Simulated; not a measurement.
Theory: DFT PBE, scalar-relativistic, plane waves, PAW. All cells share a 420 eV cutoff and Γ-centred k meshes spaced at most about 0.3 Å⁻¹ (about 0.25 or finer for metals, 2π included). No spin polarisation in the final relaxations.

These are static total energies at zero pressure.

Two forms of Si3W2 were relaxed alike.

A.

```
CELL_PARAMETERS angstrom
4.36184 0.00000 0.00000
-2.18092 3.77747 0.00000
0.00000 0.00000 5.02359
ATOMIC_POSITIONS crystal
Si 0.00000 0.00000 0.00000
Si 0.33333 0.66667 0.60914
Si 0.66667 0.33333 0.39086
W 0.33333 0.66667 0.11049
W 0.66667 0.33333 0.88951
```

B.

```
CELL_PARAMETERS angstrom
2.60958 -3.79963 0.00000
2.60958 3.79963 0.00000
0.00000 0.00000 4.88829
ATOMIC_POSITIONS crystal
Si 0.00000 0.50000 0.50000
Si 0.50000 0.00000 0.50000
Si 0.00000 0.00000 0.50000
W 0.00000 0.50000 0.00000
W 0.50000 0.00000 0.00000
```

Question: Which form is favoured at zero pressure, and by what margin per atom?

Answer: A is lower, by 1.24 eV/atom. A has space group P-3m1 (No. 164), 16.6 Å³/atom and no gap on its mesh; B has space group Cmmm (No. 65), 19.4 Å³/atom and no gap. Counting Si atoms around W (those within 1.25 times the shortest such distance or 1.15 times the sum of covalent radii; a plus sign parts nearer from farther groups), A has W 5+3 and B has W 2. B holds Si–Si nets (shortest 2.30 Å); in A the shortest Si–Si distance is 2.75 Å, near bonding range too. The denser one is the lower, and pressure would at first widen the difference. Even the lower one lies +0.19 eV/atom against the reference forms of the elements (uncorrected), so neither is stable at this level. Both come from invented guesses.

These runs have no spin–orbit coupling, which can matter for W. Cells relaxed within their symmetry can be saddle points.

The preference for A is large and probably stems mainly from the bonding around W. Tungsten gains cohesion by spreading its half-filled d shell over many neighbours, and in A each W has 5+3 Si atoms with which its d states can mix, as well as nearby W atoms. The arrangement resembles the Ni2Al3 type, a CsCl derivative with ordered vacancies. In B, W and Si lie in separate layers: W keeps only 2 close Si atoms and otherwise bonds along W chains. The short Si–Si contacts of 2.30 Å suggest strong covalent bonds within the nets, but these evidently don't make up for the lost W–Si bonding.

The positive energy of A against the elements doesn't mean that W and Si fail to form compounds, since WSi2 and W5Si3 are well-known silicides. Their compositions bracket Si3W2, so a mixture of the two is the more demanding test, and A would probably lie further above it than the +0.19 eV/atom found against the elements.

Of two of the runs behind this (PBE cell relaxation; inputs of 5 atoms), the shorter took 66 s of wall time and the longer 1.8 min, on one thread of Arm Neoverse V2. Launch command: `dft run input.yaml --threads 1 --pin off --max-ram 2560MiB --backend cpu --events-out ev --progress --plain --runs-dir out`. The hosts were shared, and the program was a development build.
